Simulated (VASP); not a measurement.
TePd: single point with PBEsol+U

Crystal: TePd.

```
Pd Te
1.0
     4.03477    0.00000    0.00000
    -2.01739    3.49422    0.00000
     0.00000    0.00000    3.93774
Pd Te
1 1
Cartesian
  0.0000 0.0000 0.0000
  2.0174 1.1647 1.9689
```

Measurements of this composition are mostly on another form, of space group No. 194.

- Program: VASP 6.6.1
- Task: single point
- Functional: PBEsol
- Potentials or basis: VASP PAW PBE potentials, release 64 (Pd, Te)
- Cutoff: 520 eV
- k mesh: 5 × 5 × 5
- Occupations: gaussian, width 0.05 eV
- Spin: collinear spin, ferromagnetic start
- Starting moments: [0.5, 0.0] μB
- Hubbard terms: Pd d U = 4 eV
- Further INCAR settings: ALGO = Normal; EDIFF = 1e-06

The pressure is -15.0 GPa. The band gap on the k mesh is none (metal or under the smearing width), the net moment is 0.00 μB per cell and the valence electrons inside the program's atomic spheres are Pd 9.42; Te 3.16.

Stress tensor (GPa, compression positive):
```
-13.23   0.00   0.00
  0.00 -13.23   0.00
  0.00   0.00 -18.44
```

Levels at points of the mesh, in eV from the Fermi level:
Spin up:
| k point | band 4 | band 5 | band 6 | band 7 | band 8 | band 9 | band 10 | band 11 | band 12 |
| --- | --- | --- | --- | --- | --- | --- | --- | --- | --- |
| (0.00, 0.00, 0.00) | -2.91 | -2.07 | -2.07 | -0.74 | 0.88 | 0.88 | 2.11 | 6.32 | 7.10 |
Spin down:
| k point | band 5 | band 6 | band 7 | band 8 | band 9 | band 10 | band 11 | band 12 |
| --- | --- | --- | --- | --- | --- | --- | --- | --- |
| (0.00, 0.00, 0.00) | -2.07 | -2.07 | -0.74 | 0.88 | 0.88 | 2.11 | 6.32 | 7.10 |

Eigenvalues of the final occupation matrices:
| site | spin | trace | eigenvalues |
| --- | --- | --- | --- |
| site 1 d | 1 | 4.50 | 0.85 0.85 0.93 0.93 0.95 |
| site 1 d | 2 | 4.50 | 0.85 0.85 0.93 0.93 0.95 |

It took 20 s on 1 thread of Intel(R) Xeon(R) Platinum 8488C (Sapphire Rapids), with other jobs on the host, peak memory 0.18 GiB.

Caveat: the PAW data sets were made with another functional, which shifts forces and pressure a little; the U is typed as a test and isn't derived for this compound. The run has no spin-orbit coupling, so splittings on Te are missing.
